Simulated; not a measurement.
## Photoemission of Si(111) with SiCl3 on 25 % of the top atoms and H on the rest

What would XPS and angle-resolved spectra of Si(111) with SiCl3 on 25 % of the top atoms and H on the rest look like?

Program: an electronic-structure code. Level of theory: DFT, PBE, plane-wave PAW, scalar-relativistic; PAW set soft_1. Results are calculated unless marked as measured.

## Step 1: The starting structure

The cell holds 35 atoms: 3 Cl, 25 Si and 7 H. Its edges and angles: a = 7.679 Å, b = 7.679 Å, c = 25.368 Å, α = 90.0°, β = 90.0°, γ = 60.0°. It derives from Si. How the cell was made: terminated face; group: SiCl3; share of top atoms: 0.25; rest: H; oxygen in back bonds: 0; lower face: H. Regions: ad, 7 atoms (1 Si, 3 Cl and 3 H); L1, 4 atoms (4 Si); L2, 4 atoms (4 Si); L3, 4 atoms (4 Si); mid, 4 atoms (4 Si); rest, 12 atoms (8 Si and 4 H). Vacuum lies along c.

## Step 2: Relaxation

The cut or typed positions aren't at rest, and spectra shift with geometry, so the relaxation comes first. 12 atoms are held to stand for the bulk. A dipole correction cancels the field between unlike faces.

Input file input.yaml:

```yaml
crystal:
  lattice:
    - [7.6791796437, 0.0, 0.0]
    - [3.8395898218, 6.6503646517, 0.0]
    - [0.0, 0.0, 25.3684769138]
  atoms:
    - { symbol: Cl, position: [5.7425e-05, 0.251710412, 0.724066998] }
    - { symbol: Cl, position: [0.748232874, 5.6001e-05, 0.724066998] }
    - { symbol: Cl, position: [0.251711836, 0.748233586, 0.724066998] }
    - { symbol: Si, position: [0.0, 0.0, 0.697076808] }
    - { symbol: H, position: [0.5, 0.0, 0.665541608] }
    - { symbol: H, position: [0.0, 0.5, 0.665541608] }
    - { symbol: H, position: [0.5, 0.5, 0.665541608] }
    - { symbol: Si, position: [0.0, 0.0, 0.611537577] }
    - { symbol: Si, position: [0.5, 0.0, 0.611537577] }
    - { symbol: Si, position: [0.0, 0.5, 0.611537577] }
    - { symbol: Si, position: [0.5, 0.5, 0.611537577] }
    - { symbol: Si, position: [0.833333333, 0.333333333, 0.580642818] }
    - { symbol: Si, position: [0.333333333, 0.333333333, 0.580642818] }
    - { symbol: Si, position: [0.833333333, 0.833333333, 0.580642818] }
    - { symbol: Si, position: [0.333333333, 0.833333333, 0.580642818] }
    - { symbol: Si, position: [0.833333333, 0.333333333, 0.48795854] }
    - { symbol: Si, position: [0.333333333, 0.333333333, 0.48795854] }
    - { symbol: Si, position: [0.833333333, 0.833333333, 0.48795854] }
    - { symbol: Si, position: [0.333333333, 0.833333333, 0.48795854] }
    - { symbol: Si, position: [0.166666667, 0.166666667, 0.45706378] }
    - { symbol: Si, position: [0.666666667, 0.166666667, 0.45706378] }
    - { symbol: Si, position: [0.166666667, 0.666666667, 0.45706378] }
    - { symbol: Si, position: [0.666666667, 0.666666667, 0.45706378] }
    - { symbol: Si, position: [0.166666667, 0.166666667, 0.364379502] }
    - { symbol: Si, position: [0.666666667, 0.166666667, 0.364379502] }
    - { symbol: Si, position: [0.166666667, 0.666666667, 0.364379502] }
    - { symbol: Si, position: [0.666666667, 0.666666667, 0.364379502] }
    - { symbol: Si, position: [0.0, 0.0, 0.333484743] }
    - { symbol: Si, position: [0.5, 0.0, 0.333484743] }
    - { symbol: Si, position: [0.0, 0.5, 0.333484743] }
    - { symbol: Si, position: [0.5, 0.5, 0.333484743] }
    - { symbol: H, position: [0.0, 0.0, 0.275933002] }
    - { symbol: H, position: [0.5, 0.0, 0.275933002] }
    - { symbol: H, position: [0.0, 0.5, 0.275933002] }
    - { symbol: H, position: [0.5, 0.5, 0.275933002] }
kpoints:
  mp_grid: { grid: [3, 3, 1] }
scf:
  occupations: { method: fermi_dirac, width: 0.02 }
  n_extra_bands: 25
hamiltonian:
  xc: pbe
  pseudopotentials: { kind: paw, paw: { folder: soft_1 } }
output:
  forces: true
  write_potential: true
  volumetric_format: []
efield:
  axis: 3
  dipole_correction: true
relax:
  f_tol: 0.03
  max_steps: 70
  constraints: [{ sites: [23, 24, 25, 26, 27, 28, 29, 30, 31, 32, 33, 34] }]
```

Run with:

```
dft run input.yaml --threads 8 --pin off --max-ram 22528MiB --backend cpu --events-out ev --progress --plain --runs-dir out
```

Numbers of over 12 decimals in the logs are rounded to 6 here.

Output:

```text
Warning: the atoms were moved onto the symmetric positions of the space group found under crystal.symmetry.tolerance 1.0e-5 (fractional; no operation is sought that the atoms, as they stand in a round, miss by more than twice it, and no atom is moved by as much as it), and the run uses the moved positions. Before a round's move an operation carried an atom to 1.81e-5 Å from where it should land, the largest such dist [...]
scf.n_extra_bands = 25 over 64 filled bands (N_el = 128.0): the run solves 89 bands
Engine: dft, x86_64-unknown-linux-gnu
Pseudopotentials: kind: paw
Pseudopotential: Cl, paw, valence charge 7, recommended cutoff 420 eV (normal), soft_1/Cl.paw
Pseudopotential: Si, paw, valence charge 4, recommended cutoff 420 eV (normal), soft_1/Si.paw
Pseudopotential: H, paw, valence charge 1, recommended cutoff 420 eV (normal), soft_1/H.paw
Functional definition: PBE
  parameter kappa = 0.804
  parameter beta = 0.066725
  exchange = pbe_x(kappa = kappa, mu = beta*pi^2/3)
  correlation = pbe_c(beta = beta)
Crystal: 35 atoms, lattice volume = 1295.551 Å³
Basis set: ecut = 420 eV, 25279 PW (Γ), exchange–correlation on 108×108×360 points (8 copies of the dense FFT grid, shifted against one another)
Bands: 89, of which v1, the nominal top of the filled ones, is band 64 counted from 1 (63 counted from 0)
Symmetry: 3 space group operations
Space group: P3 (ITA 143), of the structure as read, at distance tolerance 1.1e-4 Å
k-points: 3 of 9 (time reversal used)
Non-local potential: Cl, projectors of the file, l = 0: 2, l = 1: 2, l = 2: 1
Non-local potential: Si, projectors of the file, l = 0: 2, l = 1: 2, l = 2: 1
Non-local potential: H, projectors of the file, l = 0: 2, l = 1: 1
PAW form: soft (Blöchl's): semilocal exchange-correlation on the pseudo side does not see the compensation charge
PAW one-centre angular grid: Cl, 110 points (default); XC on 64 Gauss nodes
PAW one-centre angular grid: Si, 110 points (default); XC on 64 Gauss nodes
PAW one-centre angular grid: H, 110 points (default); XC on 64 Gauss nodes
Initial density: superposition of atomic densities (neutral atoms: chi_scale 0, normalization atom)
Initial wavefunctions: pseudopotential atomic-orbital guess
Functional: x = pbe(κ = 0.804, μ = 0.219515), c = pbe(β = 0.066725)
SCF iter   1: F=—  HF=-19252.798172 eV  |F-HF|=—  |Δ(HF+E_count)|=         —  Δρ=3.97e-2  dr2=1.82e1  ethr=3.10e-3  p=0.000 e·Å  D=2.14e-7 V/Å  ΔV_dip=-0.00 eV  dr2_dipole=4.00e-3  V_vac-E_F(+/−)=6.33/6.33 eV  ⟨swp⟩=9.0  Hψ=1707  notcnv=0  defer=13
efield: sawtooth ramp at fractional position 0.9500 (placed from the atoms, in the widest stretch of the axis that holds none; the zero of the levels goes with the place), width 0.1000; the density the first Hamiltonian is built on has a dipole p = 0.000 e·Å; the dipole correction subtracts the counter field D = 2.14e-7 V/Å, which shifts the + side's vacuum level by -0.00 eV against the − side's; the planar-averaged density in the ramp window peaks in size at 2.8e-6 e/Å³
preconditioner: auto → Resta (q_TF=auto, 1.855 Å⁻¹)  ε∞=2.9  [insulator: Δε(μ)=1.442 eV  Ē_g=8.403 eV  σ=0.020 eV  W_gap=1.00  n_scr=134 (ndim 8)  ℏωp=11.6 eV  f_vac=0.454  D(μ)=0.00/eV (n_scr^D=0)  ε∞_Penn≈2.9  vacuum switching on, ρ_ref=5.1e-3 e/Å³]
SCF iter   2: F=—  HF=-19248.721851 eV  |F-HF|=—  |Δ(HF+E_count)|=    4.08e0  Δρ=1.97e-2  dr2=4.86e0  ethr=3.10e-3  p=0.020 e·Å  D=2.72e-3 V/Å  ΔV_dip=-0.07 eV  dr2_dipole=1.46e-8  V_vac-E_F(+/−)=5.58/5.65 eV  ⟨swp⟩=3.0  Hψ=490  notcnv=0  defer=54
SCF iter   3: F=—  HF=-19247.475676 eV  |F-HF|=—  |Δ(HF+E_count)|=    1.25e0  Δρ=2.22e-3  dr2=2.77e-1  ethr=3.10e-3  p=-0.060 e·Å  D=-8.44e-3 V/Å  ΔV_dip=0.21 eV  dr2_dipole=2.99e-4  V_vac-E_F(+/−)=4.40/4.18 eV  ⟨swp⟩=4.0  Hψ=402  notcnv=0  defer=54
SCF iter   4: F=—  HF=-19247.463310 eV  |F-HF|=—  |Δ(HF+E_count)|=   1.24e-2  Δρ=1.15e-3  dr2=3.17e-2  ethr=2.16e-4  p=-0.075 e·Å  D=-1.05e-2 V/Å  ΔV_dip=0.27 eV  dr2_dipole=3.71e-4  V_vac-E_F(+/−)=4.61/4.34 eV  ⟨swp⟩=5.0  Hψ=551  notcnv=0  defer=51
SCF iter   5: F=—  HF=-19247.472088 eV  |F-HF|=—  |Δ(HF+E_count)|=   8.78e-3  Δρ=3.83e-4  dr2=3.44e-3  ethr=2.48e-5  p=-0.105 e·Å  D=-1.47e-2 V/Å  ΔV_dip=0.37 eV  dr2_dipole=4.97e-5  V_vac-E_F(+/−)=4.57/4.20 eV  ⟨swp⟩=3.3  Hψ=399  notcnv=0  defer=51
SCF iter   6: F=—  HF=-19247.472639 eV  |F-HF|=—  |Δ(HF+E_count)|=   5.52e-4  Δρ=9.99e-5  dr2=4.57e-4  ethr=2.69e-6  p=-0.104 e·Å  D=-1.45e-2 V/Å  ΔV_dip=0.37 eV  dr2_dipole=1.79e-4  V_vac-E_F(+/−)=4.55/4.18 eV  ⟨swp⟩=2.0  Hψ=448  notcnv=0  defer=51
SCF iter   7: F=—  HF=-19247.472772 eV  |F-HF|=—  |Δ(HF+E_count)|=   1.32e-4  Δρ=5.26e-5  dr2=3.78e-4  ethr=3.57e-7  p=-0.116 e·Å  D=-1.62e-2 V/Å  ΔV_dip=0.41 eV  dr2_dipole=1.73e-4  V_vac-E_F(+/−)=4.57/4.16 eV  ⟨swp⟩=2.0  Hψ=312  notcnv=0  defer=51
SCF iter   8: F=—  HF=-19247.472738 eV  |F-HF|=—  |Δ(HF+E_count)|=   3.36e-5  Δρ=2.30e-5  dr2=4.89e-5  ethr=2.95e-7  p=-0.113 e·Å  D=-1.57e-2 V/Å  ΔV_dip=0.40 eV  dr2_dipole=2.08e-5  V_vac-E_F(+/−)=4.56/4.16 eV  ⟨swp⟩=2.0  Hψ=246  notcnv=0  defer=51
SCF iter   9: F=-19247.472734 eV  HF=-19247.472737 eV  |F-HF|=3.61e-6  |Δ(HF+E_count)|=   7.78e-7  Δρ=7.70e-6  dr2=3.38e-6  ethr=1.76e-8  p=-0.112 e·Å  D=-1.56e-2 V/Å  ΔV_dip=0.40 eV  dr2_dipole=1.40e-6  V_vac-E_F(+/−)=4.56/4.17 eV  ⟨swp⟩=13.0  Hψ=2539  notcnv=0
SCF 1 converged in 9 iterations: F = -19247.472734 eV  dr2 = 3.38e-6
  Residual-converged pass: ⟨swp⟩=1.0  Hψ=279  notcnv=0  max |occ|·‖R‖ = 7.0e-9 eV (tolerance 1.0e-8 eV)  dr2=3.38e-6  dr2_onsite=7.58e-9  max |Δocc| = 2.9e-25
  greatest PAW one-centre occupation: 0.908 electrons in one spin orbital (limit 2), on the Cl atom at site 2 (counted from 0), in its partial waves of l = 0
relax step   1: F+E_penalty+E_count = -19247.47273369 eV  Δ(F+E_penalty+E_count) = +0.000e0 eV  max|allowed force component| = 2.889e0 eV/Å  Δτ_max = 0.0000 Å  (9 SCF iters, dr2 threshold 2.25e-5 eV, accepted)
Initial density: handed on by an earlier stage of this run
Initial wavefunctions: those handed on with the density
iter 1 solved again at ethr=2.10e-4 eV; its pass at ethr=3.10e-3 eV (dr2=2.69e-1 eV) is discarded
SCF iter   1: F=—  HF=-19248.324589 eV  |F-HF|=—  |Δ(HF+E_count)|=         —  Δρ=4.66e-3  dr2=2.70e-1  ethr=2.10e-4  p=-0.112 e·Å  D=-1.56e-2 V/Å  ΔV_dip=0.40 eV  dr2_dipole=1.50e-3  V_vac-E_F(+/−)=4.59/4.19 eV  ⟨swp⟩=3.7  Hψ=1049  notcnv=0  defer=46
[...]
SCF iter   6: F=—  HF=-19248.544945 eV  |F-HF|=—  |Δ(HF+E_count)|=   7.08e-7  Δρ=5.72e-6  dr2=9.79e-7  ethr=6.60e-9  p=-0.201 e·Å  D=-2.81e-2 V/Å  ΔV_dip=0.71 eV  dr2_dipole=6.35e-9  V_vac-E_F(+/−)=4.84/4.13 eV  ⟨swp⟩=2.3  Hψ=340  notcnv=0  defer=53
SCF iter   7: F=-19248.544945 eV  HF=-19248.544945 eV  |F-HF|=2.17e-8  |Δ(HF+E_count)|=   1.56e-7  Δρ=2.01e-6  dr2=8.44e-8  ethr=7.81e-11  p=-0.201 e·Å  D=-2.81e-2 V/Å  ΔV_dip=0.71 eV  dr2_dipole=7.10e-10  V_vac-E_F(+/−)=4.84/4.13 eV  ⟨swp⟩=10.0  Hψ=2141  notcnv=0
SCF 16 converged in 7 iterations: F = -19248.544945 eV  dr2 = 8.44e-8
relax step  16: F+E_penalty+E_count = -19248.54494480 eV  Δ(F+E_penalty+E_count) = -6.054e-3 eV  max|allowed force component| = 6.596e-3 eV/Å  Δτ_max = 0.0227 Å  (7 SCF iters, accepted)
NSCF: frozen V_eff on 3 k-points
the band table was solved once a step of the walk had ended and its energy, with any forces and stress, was formed, with the checks that follow a solve (1881 applications of the Hamiltonian). They found nothing against the state; the energy, forces and stress were not computed again (output.eigenvalues in the input reference)
WARN: The output density's exchange-correlation potential varies sharply where the density is thin. Do not read a vacuum level from v_tot or v_xc, or from such a field of the output density. On a cell that repeats whose density bears no net charge and no dipole along the vacuum's axis use v_es (v_loc + v_h of the components); under efield.dipole_correction with no amplitude use v_es + v_field, which holds any externa [...]
SCF converged after 7 iterations
Free energy (F): -19248.544945 eV
Harris-Foulkes:  -19248.544945 eV  (|F-HF|=2.17e-8)
Internal energy: -19248.544945 eV  (E = F + TS)
E sigma→0 (E₀):  -19248.544945 eV
Fermi energy:    0.424324 eV
Dipole field:    D = -0.028132 V/Å  (p = -0.201415 e·Å, saw-weighted, corrected)
Work function:   Φ+ = 4.8403 eV   Φ− = 4.1266 eV
Levels:          The Fermi level and band energies are counted from a zero that moves with the ramp; work functions are not
--- Per-component energies (eV) ---
  E_band       = -702.428738
  E_kinetic    = 1567.941998
  E_local      = -32031.653226  (includes V_loc(G=0)·N_el)
  E_nonlocal   = 667.401736
  E_hartree    = 15382.445358
  E_xc         = -1792.437416
  E_vxc        = -1618.197306  (∫ρ·V_xc dr)
  E_paw        = -14771.942848  (= ΣΔE_a)
  E_vpaw       = -54.855636  (= ΣTr[D̂ρ^β])
  E_aug_tail   = -0.005688  (compensation charges beyond the density's cutoff)
  E_efield     = 0.002833  (sawtooth field / dipole correction)
  E_vefield    = 2.071945  (∫n·V_field dr)
  E_ewald      = 11729.702309
  E_smearing   = -0.000000  (= −TS)
  E_closure    = 0.000000  (closes the sum)
  Σ components = -19248.544945   (vs F -19248.544945, Δ=0.00e0)
--- Forces (eV/Å), atoms counted from 1 ---
  atom   1  Cl    -0.00612262    -0.00143574    -0.00174628
  atom   2  Cl     0.00430469    -0.00458448    -0.00174628
  atom   3  Cl     0.00181792     0.00602021    -0.00174628
  atom   4  Si     0.00000000     0.00000000     0.00589504
  atom   5  H      0.00075991     0.00177554     0.00659594
  atom   6  H      0.00115771    -0.00154587     0.00659594
  atom   7  H     -0.00191762    -0.00022967     0.00659594
  atom   8  Si    -0.00000000    -0.00000000    -0.00624760
  atom   9  Si     0.00018457    -0.00046111    -0.00143832
  atom  10  Si    -0.00049162     0.00007071    -0.00143832
  atom  11  Si     0.00030705     0.00039040    -0.00143832
  atom  12  Si    -0.00016324    -0.00133808    -0.00395921
  atom  13  Si     0.00000000     0.00000000     0.00569528
  atom  14  Si     0.00124043     0.00052767    -0.00395921
  atom  15  Si    -0.00107719     0.00081041    -0.00395921
  atom  16  Si    -0.00102029     0.00100995     0.00030135
  atom  17  Si    -0.00000000    -0.00000000    -0.00084862
  atom  18  Si    -0.00036449    -0.00138857     0.00030135
  atom  19  Si     0.00138479     0.00037862     0.00030135
  atom  20  Si     0.00049542     0.00067414    -0.00030951
  atom  21  Si    -0.00083153     0.00009197    -0.00030951
  atom  22  Si     0.00033612    -0.00076611    -0.00030951
  atom  23  Si     0.00000000     0.00000000     0.00160631
  atom  24  Si     0.00699310     0.00414665    -0.09829099
  atom  25  Si    -0.00708766     0.00398288    -0.09829099
  atom  26  Si     0.00009456    -0.00812953    -0.09829099
  atom  27  Si    -0.00000000    -0.00000000    -0.00542363
  atom  28  Si     0.00000000     0.00000000     0.85232010
  atom  29  Si    -0.00001268     0.01047784     0.84669631
  atom  30  Si     0.00908041    -0.00522794     0.84669631
  atom  31  Si    -0.00906773    -0.00524990     0.84669631
  atom  32  H     -0.00000000     0.00000000    -0.77309305
  atom  33  H     -0.00000364    -0.00558330    -0.77447149
  atom  34  H     -0.00483346     0.00279480    -0.77447149
  atom  35  H      0.00483710     0.00278850    -0.77447149
  max |Σ_I F_I| component: 3.72e-5 eV/Å
--- Band table (eV) ---
  k-point 0: bands = [... 60 lower, -0.5857, -0.5857, -0.1404, -0.1404, 0.9969, 0.9969, 0.9976, 1.5117, ... 21 higher]
  k-point 1: bands = [... 60 lower, -1.2859, -1.1796, -1.0825, -0.5394, 1.1369, 1.7593, 1.8096, 1.8175, ... 21 higher]
  k-point 2: bands = [... 60 lower, -2.0474, -1.2926, -1.2638, -1.2299, 2.2107, 2.2512, 2.2523, 2.4387, ... 21 higher]
--- Relaxed structure (16 steps of the walk, 14 accepted, 0 SCFs on fresh bases) ---
  F+E_penalty+E_count = -19248.54494480 eV   max|allowed force component| = 6.596e-3 eV/Å
  atoms:
    - { symbol: Cl, position: [0.145220, 0.141683, 0.739177] }
    - { symbol: Cl, position: [0.713097, 0.145220, 0.739177] }
    - { symbol: Cl, position: [0.141683, 0.713097, 0.739177] }
    - { symbol: Si, position: [3.404472184914922e-17, -1.700100712136998e-17, 0.708231] }
    - { symbol: H, position: [0.503968, -0.00753068, 0.670946] }
    - { symbol: H, position: [-0.00753068, 0.503563, 0.670946] }
    - { symbol: H, position: [0.503563, 0.503968, 0.670946] }
    - { symbol: Si, position: [2.996576185219689e-17, -1.4961527122880545e-17, 0.614351] }
    - { symbol: Si, position: [0.500529, -0.000909863, 0.612033] }
    - { symbol: Si, position: [-0.000909863, 0.500381, 0.612033] }
    - { symbol: Si, position: [0.500381, 0.500529, 0.612033] }
    - { symbol: Si, position: [0.833506, 0.332880, 0.581988] }
    - { symbol: Si, position: [0.333333, 0.333333, 0.582356] }
    - { symbol: Si, position: [0.833614, 0.833506, 0.581988] }
    - { symbol: Si, position: [0.332880, 0.833614, 0.581988] }
    - { symbol: Si, position: [0.834093, 0.331852, 0.488858] }
    - { symbol: Si, position: [0.333333, 0.333333, 0.489188] }
    - { symbol: Si, position: [0.834055, 0.834093, 0.488858] }
    - { symbol: Si, position: [0.331852, 0.834055, 0.488858] }
    - { symbol: Si, position: [0.166920, 0.166875, 0.457312] }
    - { symbol: Si, position: [0.666205, 0.166920, 0.457312] }
    - { symbol: Si, position: [0.166875, 0.666205, 0.457312] }
    - { symbol: Si, position: [0.666667, 0.666667, 0.457852] }
    - { symbol: Si, position: [0.166667, 0.166667, 0.364380] }
    - { symbol: Si, position: [0.666667, 0.166667, 0.364380] }
    - { symbol: Si, position: [0.166667, 0.666667, 0.364380] }
    - { symbol: Si, position: [0.666667, 0.666667, 0.364380] }
    - { symbol: Si, position: [2.8590008947792806e-17, -1.4273650670674027e-17, 0.333484743] }
    - { symbol: Si, position: [0.500000, -1.4273650670674027e-17, 0.333484743] }
    - { symbol: Si, position: [0.0, 0.500000, 0.333484743] }
    - { symbol: Si, position: [0.500000, 0.500000, 0.333484743] }
    - { symbol: H, position: [2.8590008947792806e-17, -1.4273650670674027e-17, 0.275933] }
    - { symbol: H, position: [0.500000, -1.4273650670674027e-17, 0.275933] }
    - { symbol: H, position: [0.0, 0.500000, 0.275933] }
    - { symbol: H, position: [0.500000, 0.500000, 0.275933] }
```

It took 61 s on 8 threads of AMD EPYC 7B13 (Zen 3), shared host; peak memory 2 GiB.

Step by step:

```
step  energy less that of the first step (eV)  largest force component (eV/Å)
   1                                   0.0000                          2.8890
   2                                  -0.7822                          1.0305
   3                                  -0.9718                          0.5304
   4                                  -0.9672                          0.8214
   5                                  -0.9955                          0.0351
   6                                  -0.9963                          0.0134
   7                                  -0.9967                          0.0294
   8                                  -1.0002                          0.0801
   9                                  -1.0037                          0.3085
  10                                  -1.0130                          0.4161
  11                                  -1.0493                          0.0574
  12                                  -1.0493                          0.0577
  13                                  -1.0649                          0.0369
  14                                  -1.0662                          0.2220
  15                                  -1.0547                          0.2439
  16                                  -1.0722                          0.0066
```

Relaxation steps 4, 15 were tried and not accepted.

The run keeps the 3 symmetry operations that it works with, so distortions that break them were not tested.

The atoms that moved most (Å):

```
atom      dx      dy     dz  length
 Cl3  -0.980  -0.234  0.383   1.078
 Cl2   0.288   0.965  0.383   1.078
 Cl1   0.692  -0.732  0.383   1.078
 Si4   0.000   0.000  0.283   0.283
  H5   0.002  -0.050  0.137   0.146
  H7   0.043   0.026  0.137   0.146
  H6  -0.044   0.024  0.137   0.146
 Si8   0.000   0.000  0.071   0.071
```

This step gave:

* free energy: -19248.5449 eV
* Fermi energy: 0.4243 eV
* symmetry operations: 3
* gap on the k-mesh: 1.137 eV
* ionisation potential, upper face: 5.405 eV
* upper vacuum level less the lowest empty level (Kohn–Sham affinity): 4.268 eV
* ionisation potential, lower face: 4.692 eV

The relaxation ends 31 meV an atom lower, with a largest force component of 0.0066 eV/Å on the free atoms.

(Continued in part 2 of 4.)

[Logs are printed without paths, hosts, clocks, repeated set-up lines and the standing remarks that a program may print on its own settings, such as how far it seeks lower states.]

[Hosts, paths, dates, database ids (printed as entryN), source tags and the programs' standing remarks are cut or masked in the printed files.]

[Maps of the electrostatic potential energy from the program leave out the sawtooth potential of an applied field or a dipole correction, so their vacuum need not be flat; work functions include it.]
